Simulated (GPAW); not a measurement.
Runs of GPAW 26.7.0 on YN. It takes space group P-6m2 (No. 187, hexagonal). The conventional cell has a = 3.355 Å, b = 3.355 Å, c = 3.053 Å, α = 90.00°, β = 90.00°, γ = 120.00°. Around Y (site symmetry -6m2) lie 6 N at 2.47 Å. N (site symmetry -6m2) has 6 Y at 2.47 Å as nearest neighbours. The cell was built by a generator and needn't be a form met in nature.

```tsv
level	U	gap on the mesh (eV)	pressure (GPa)
r2SCAN+U	Y d U = 3 eV	1.03	5.9
r2SCAN+U	Y d U = 6 eV	(c)	14.2
r2SCAN+U	Y d U = 5 eV	1.48	11.4
r2SCAN+U	Y d U = 2 eV	0.78	3.1
r2SCAN+U	Y d U = 8 eV	1.90	19.5
r2SCAN+U	Y d U = 4 eV	1.26	8.6
r2SCAN+U	Y d U = 1 eV	(b)	(a)
r2SCAN	-	0.25	-2.3
```

Alike in all rows: task density of states; potentials or basis GPAW PAW data sets (gpaw-data 1.2.1), pw; no spin polarisation; cell as given; k mesh 6 × 6 × 6; cutoff (eV) 800; smearing fermi-dirac 0.05 eV.

Question: Fill in the values left out.

Answer: (a) 0.4; (b) 0.51; (c) 1.66.

Caveats: the PAW data sets were made with another functional, which shifts forces and pressure a little.

A k mesh can miss the band edges, and the runs leave out spin-orbit coupling on Y.

Time and hardware: 8 timed runs behind this (inputs of 2 atoms) needed 2.1 to 2.2 min of wall time each (median 2.1 min), on one thread of Arm Neoverse V2. The hosts were shared with other jobs.
